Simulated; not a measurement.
An input:

```yaml
crystal:
  lattice:
    - [2.8055079162, 0.0, 0.0]
    - [-1.4027539581, 2.4296411259, 0.0]
    - [0.0, 0.0, 9.279468203]
  atoms:
    - { symbol: Pd, position: [0.0, 0.0, 1.0], spin: 0.387 }
    - { symbol: Pd, position: [0.0, 0.0, 0.5], spin: 0.387 }
    - { symbol: Pd, position: [0.3333333333, 0.6666666667, 0.25], spin: 0.395 }
    - { symbol: Pd, position: [0.6666666667, 0.3333333333, 0.75], spin: 0.395 }
hamiltonian:
  xc: rpbe
  pseudopotentials:
    kind: paw
    paw:
      Pd: "pseudopotentials/Pd.paw"
basis:
  ecutwfc: 420
  fft_grid_basis: typed
kpoints:
  mp_grid: { grid: [14, 14, 4], shift: [0, 0, 0] }
magnetization:
  spin_polarized: true
scf:
  occupations: { method: fermi_dirac, width: 0.05 }
  lower_state_search: "off"
output:
  stress: true
  write_density: true
  write_potential: true
  elf: true
  volumetric_format: npy
```

and its output:

```
Engine: dft, x86_64-unknown-linux-gnu
Pseudopotentials: kind: paw
Pseudopotential: Pd, paw, valence charge 18, recommended cutoff 420 eV (normal) 
Functional definition: RPBE
  parameter kappa = 0.804
  parameter beta = 0.06672455060314922
  exchange = rpbe_x(kappa = kappa, mu = beta*pi^2/3)
  correlation = pbe_c(beta = beta)
Crystal: 4 atoms, lattice volume = 63.252 Å³
Basis set: ecut = 420 eV, 1267 PW (Γ)
Bands: 45, of which v1, the nominal top of the filled ones, is band 36 counted from 1 (35 counted from 0)
Symmetry: 24 space group operations
Space group: P63/mmc (ITA 194), of the structure as read, at distance tolerance 4.0e-5 Å
Magnetic group: BNS 194.263 (UNI 1493), of the structure as read, at distance tolerance 4.0e-5 Å
k-points: 72 of 784
Non-local potential: Pd, projectors of the file, l = 0: 2, l = 1: 2, l = 2: 2, l = 3: 1
PAW form: soft (Blöchl's): semilocal exchange-correlation on the pseudo side does not see the compensation charge
PAW frozen core: Pd, regenerated for the run's functional, and the local potential with it (the file was generated under x = pbe(κ = 0.804, μ = 0.2195149727645171), c = pbe(β = 0.06672455060314922))
PAW one-centre angular grid: Pd, 590 points (default); XC on 64 Gauss nodes
Initial density: superposition of atomic densities (chi_scale 0.1, normalization cell)
Starting moments: Σ|m| = 1.564 μB on 4 of 4 sites
Initial wavefunctions: pseudopotential atomic-orbital guess
Functional: x = rpbe, c = pbe(β = 0.06672455060314922)
SCF iter   1: F=—  HF=-27925.497529 eV  |F-HF|=—  |Δ(HF+E_count)|=         —  Δρ=7.39e-2 (↑7.39e-2 ↓6.87e-2)  dr2=1.33e1  dr2_m=2.01e-2  M=1.307 μB ∫|m|=1.327 μB  β_m=0.30  ethr=3.10e-3  ⟨swp⟩=6.0  Hψ=24229  notcnv=0  defer=53
spin=Collinear: Kerker preconditioning applied to the charge; magnetization (m = ρ↑ − ρ↓) channel mixes plain (no charge-response kernel on spin).
SCF iter   2: F=—  HF=-27923.280241 eV  |F-HF|=—  |Δ(HF+E_count)|=    2.22e0  Δρ=4.17e-2 (↑4.17e-2 ↓4.11e-2)  dr2=4.50e0  dr2_m=8.11e-3  M=1.339 μB ∫|m|=1.375 μB  β_m=0.30  ethr=3.10e-3  ⟨swp⟩=2.0  Hψ=11017  notcnv=0  defer=333
SCF iter   3: F=—  HF=-27922.242797 eV  |F-HF|=—  |Δ(HF+E_count)|=    1.04e0  Δρ=1.59e-2 (↑1.27e-2 ↓1.59e-2)  dr2=2.10e-1  dr2_m=4.23e-3  M=1.364 μB ∫|m|=1.410 μB  β_m=0.30  ethr=3.10e-3  ⟨swp⟩=2.3  Hψ=10341  notcnv=0  defer=333
SCF iter   4: F=—  HF=-27922.264749 eV  |F-HF|=—  |Δ(HF+E_count)|=   2.20e-2  Δρ=5.43e-3 (↑3.63e-3 ↓5.43e-3)  dr2=3.74e-2  dr2_m=2.53e-3  M=1.376 μB ∫|m|=1.431 μB  β_m=0.30  ethr=2.92e-4  ⟨swp⟩=2.1  Hψ=12440  notcnv=0  defer=350
SCF iter   5: F=—  HF=-27922.272759 eV  |F-HF|=—  |Δ(HF+E_count)|=   8.01e-3  Δρ=2.86e-3 (↑2.86e-3 ↓1.96e-3)  dr2=3.32e-3  dr2_m=1.53e-3  M=1.388 μB ∫|m|=1.450 μB  β_m=1.00  ethr=5.19e-5  ⟨swp⟩=1.1  Hψ=6662  notcnv=0  defer=350
...
iter 15 did not close the SCF: its close was put off for a magnetic moment that had not settled (scf_convergence_deferred on its scf_iter line)
SCF iter  15: F=-27922.278039 eV  HF=-27922.278039 eV  |F-HF|=1.67e-9  |Δ(HF+E_count)|=   5.94e-8  Δρ=3.87e-6 (↑3.87e-6 ↓2.11e-6)  dr2=5.50e-9  dr2_m=3.85e-9  M=1.545 μB ∫|m|=1.651 μB  β_m=0.93  ethr=1.39e-10  ⟨swp⟩=10.9  Hψ=40963  notcnv=0
SCF iter  16: F=-27922.278039 eV  HF=-27922.278039 eV  |F-HF|=1.13e-10  |Δ(HF+E_count)|=   3.98e-9  Δρ=4.44e-7 (↑2.67e-7 ↓4.44e-7)  dr2=1.86e-10  dr2_m=5.14e-11  M=1.545 μB ∫|m|=1.652 μB  ethr=7.64e-12  ⟨swp⟩=3.8  Hψ=31456  notcnv=0
SCF 1 converged in 16 iterations: F = -27922.278039 eV  dr2 = 1.86e-10
SCF converged after 16 iterations
Magnetization: 1.5448 μB (36.7724 up, 35.2276 down)
Absolute magnetization: 1.6517 μB (∫|ρ↑−ρ↓|, with the PAW one-centre terms)
Spin contamination: 0.0055 ħ² per cell (⟨S²⟩ above its minimum at these occupations)
Per-site moments (μB) at R_I (Å): [(0.39281880785523976, 1.157272015421177), (0.39281880785523954, 1.157272015421177), (0.4035449007123642, 1.157272015421177), (0.4035449007123642, 1.157272015421177)]
Free energy (F): -27922.278039 eV
Harris-Foulkes:  -27922.278039 eV  (|F-HF|=1.13e-10)
Internal energy: -27922.216818 eV  (E = F + TS)
E sigma→0 (E₀):  -27922.247429 eV
Entropy (-TS):   -0.061221 eV (-15.305 meV/atom)
Fermi energy:    18.172943 eV
--- Per-component energies (eV) ---
  E_band       = -648.665618
  E_kinetic    = 2051.266720
  E_local      = -7387.230324  (includes V_loc(G=0)·N_el)
  E_nonlocal   = 866.119071
  E_hartree    = 2990.336664
  E_xc         = -673.706756
  E_vxc        = -843.698547  (∫ρ·V_xc dr)
  E_paw        = -15031.714487  (= ΣΔE_a)
  E_vpaw       = -1315.796846  (= ΣTr[D̂ρ^β])
  E_aug_tail   = 0.000820  (compensation charges beyond the density's cutoff)
  E_ewald      = -10736.853161
  E_core_change = -0.435366  (= ΣΔE_core)
  E_smearing   = -0.061221  (= −TS)
  E_closure    = -0.000000  (closes the sum)
  Σ components = -27922.278039   (vs F -27922.278039, Δ=0.00e0)
--- Stress (GPa, compression-positive) ---
        0.570756       0.000000      -0.000000
       -0.000000       0.570756       0.000000
       -0.000000       0.000000      -0.349726
  P = ⅓ Tr σ = 0.2639 GPa (2.639 kbar)
--- Band table (eV; the first three rows and the last of 144) ---
  k-point 0 ↑: bands = ["-65.9352", "-65.9247", "-65.9026", "-65.8921", "-31.7765", "-31.6425", "-31.6057", "-31.5460", "-31.5460", "-31.5306", "-31.5306", "-31.5164", "-31.5164", "-31.5009", "-31.5009", "-31.4693", "11.5463", "13.0939", "13.1033", "13.2628", "15.3802", "15.4411", "15.4411", "15.4441", "15.4633", "15.4633", "15.4837", "15.7008", "15.7008", "15.7637", "15.7637", "16.6679", "16.6679", "17.0695", "17.0695", "17.3660", "17.3660", "17.8690", "17.8690", "19.2328", "24.6747", "31.7154", "31.8217", "34.9249", "34.9785"]
  k-point 1 ↑: bands = ["-65.9340", "-65.9268", "-65.9005", "-65.8933", "-31.7651", "-31.6851", "-31.5627", "-31.5444", "-31.5444", "-31.5343", "-31.5343", "-31.5126", "-31.5126", "-31.5025", "-31.5025", "-31.4810", "11.6774", "12.5914", "13.2863", "13.3292", "15.2285", "15.3438", "15.4679", "15.4679", "15.4939", "15.4939", "15.6621", "15.6621", "15.7179", "15.7179", "16.2127", "16.7254", "16.7254", "16.9929", "16.9929", "17.4703", "17.4703", "17.8104", "17.8104", "18.6084", "25.4974", "29.5222", "33.6930", "35.0345", "35.1436"]
  k-point 2 ↑: bands = ["-65.9308", "-65.9308", "-65.8965", "-65.8965", "-31.7328", "-31.7328", "-31.5402", "-31.5402", "-31.5402", "-31.5402", "-31.5141", "-31.5141", "-31.5068", "-31.5068", "-31.5068", "-31.5068", "12.0513", "12.0513", "13.3357", "13.3357", "15.2612", "15.2612", "15.5245", "15.5245", "15.5245", "15.5245", "15.6333", "15.6333", "15.6333", "15.6333", "16.8554", "16.8554", "16.8554", "16.8554", "17.3776", "17.3776", "17.6568", "17.6568", "17.6568", "17.6568", "27.3283", "27.3283", "34.8440", "34.8440", "35.2474"]
  k-point 71 ↓: bands = ["-65.5634", "-65.5634", "-65.5495", "-65.5495", "-31.4129", "-31.4129", "-31.3937", "-31.3937", "-31.3549", "-31.3549", "-31.3335", "-31.3335", "-31.2475", "-31.2475", "-31.2270", "-31.2270", "14.2699", "14.2699", "14.6362", "14.6362", "14.8633", "14.8633", "15.1108", "15.1108", "15.7359", "15.7359", "15.7878", "15.7878", "16.6404", "16.6404", "17.1792", "17.1792", "17.9916", "17.9916", "18.2066", "18.2066", "23.6318", "23.6318", "24.1873", "24.1873", "25.7558", "25.7558", "27.4891", "27.4891", "28.5342"]
```

The RPBE equation of state behind this (4 atoms in its input) took 27 s on 2 threads (processor not recorded). The program was a development build.
